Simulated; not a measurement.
# MgZnO2: the band gap up the ladder of functionals

An exercise on one series of results from a longer session: the logs are not shown, and one member is left open.

The runs shown are made with an electronic-structure code. PAW datasets, plane waves. These are computed values for a spin-unpolarised cell that may be hypothetical; none is a measurement.

### The structure to begin with

The cell was relaxed beforehand with r2SCAN.

It is trigonal, P3m1 (No. 156); a = 3.261 Å, c = 5.129 Å in the conventional setting, 11.81 Å³ an atom. Near Mg stand 4 O at 1.96–1.98 Å; near Zn stand 4 O at 1.98 Å; near O stand 3 Zn at 1.98 Å and 1 Mg at 1.98 Å; near O stand 3 Mg at 1.96 Å and 1 Zn at 1.98 Å.

Structure file:

```cif
data_structure
_symmetry_space_group_name_H-M 'P3m1'
_symmetry_Int_Tables_number 156
_cell_length_a 3.2607
_cell_length_b 3.2607
_cell_length_c 5.1291
_cell_angle_alpha 90.000
_cell_angle_beta 90.000
_cell_angle_gamma 120.000
_cell_volume 47.23
loop_
_atom_site_label
_atom_site_type_symbol
_atom_site_symmetry_multiplicity
_atom_site_Wyckoff_symbol
_atom_site_fract_x
_atom_site_fract_y
_atom_site_fract_z
_atom_site_occupancy
Mg1 Mg 1 b 0.33333 0.66667 0.99129 1
Zn1 Zn 1 c 0.66667 0.33333 0.49741 1
O1 O 1 b 0.33333 0.66667 0.37801 1
O2 O 1 c 0.66667 0.33333 0.88328 1
```

The first run:

File input.yaml:

```yaml
crystal:
  lattice:
    - [3.2606961014, 0.0, 0.0]
    - [-1.6303480507, 2.8238456578, 0.0]
    - [0.0, 0.0, 5.1291402849]
  atoms:
    - { symbol: Mg, position: [0.3333333333, 0.6666666667, -0.0087072364] }
    - { symbol: Zn, position: [0.6666666667, 0.3333333333, 0.4974106029] }
    - { symbol: O, position: [0.3333333333, 0.6666666667, 0.378012495] }
    - { symbol: O, position: [0.6666666667, 0.3333333333, 0.8832841384] }
kpoints:
  mp_grid: { grid: [12, 12, 6] }
  band_path:
    path:
      - [[0.0, 0.0, 0.0], [0.5, -6.647877318175e-18, -6.047510737137e-18], [0.3333333333333, 0.3333333333333, -4.031673824758e-18], [0.0, 0.0, 0.0], [1.258457589252e-35, 6.11429434039e-35, 0.5], [0.5, -6.037782595836e-18, 0.5], [0.3333333333333, 0.3333333333333, 0.5], [1.258457589252e-35, 6.11429434039e-35, 0.5]]
      - [[0.5, -6.037782595836e-18, 0.5], [0.5, -6.647877318175e-18, -6.047510737137e-18]]
      - [[0.3333333333333, 0.3333333333333, 0.5], [0.3333333333333, 0.3333333333333, -4.031673824758e-18]]
    npoints: 10
hamiltonian:
  xc: pbe
scf:
  occupations: { method: fermi_dirac, width: 0.02 }
  n_extra_bands: 5
output:
  forces: true
  stress: true
  eigenvalues: true
```

Command:

```console
> dft run input.yaml --threads 2 --pin off --max-ram 2211MiB --backend cpu --events-out ev --progress --plain --runs-dir out
```

Among the steps run: PBE bands along the symmetry lines; Single point with r2SCAN; HSE06 at the same geometry; PBE0.

One table of the session follows, with a row left open; its other results are not shown here.

```
 level  gap (eV)
   PBE      1.82
r2SCAN         ?
 HSE06      3.54
  PBE0      4.24
```

Estimate the missing values for r2SCAN.

As computed: gap (eV): 2.31. In the column «gap (eV)» it lies between PBE (1.82) and HSE06 (3.54).

Meshes: PBE 12×12×6, r2SCAN 12×12×6, HSE06 6×6×4, PBE0 6×6×4

What this shows: The gap runs from 1.82 eV (PBE) to 4.24 eV (PBE0). Against HSE06, PBE is short by 1.72 eV, at 52 % of it, and r2SCAN 65 %. PBE0 lies 0.70 eV above HSE06, which differs from it by screening the long-range exchange.

To keep in mind: Warnings in the runs' records: stress scf threshold loose, stress exchange threshold loose.

Wall times with 4 atoms in the input: PBE band structure, 9.5 s; r2SCAN single point, 16 s; HSE06 single point, 64 s; PBE0 single point, 66 s. They ran on 2 threads of Arm Neoverse V1. Each time covers all that its run computed. The hosts were shared, so the times are rough. The program was a development build.
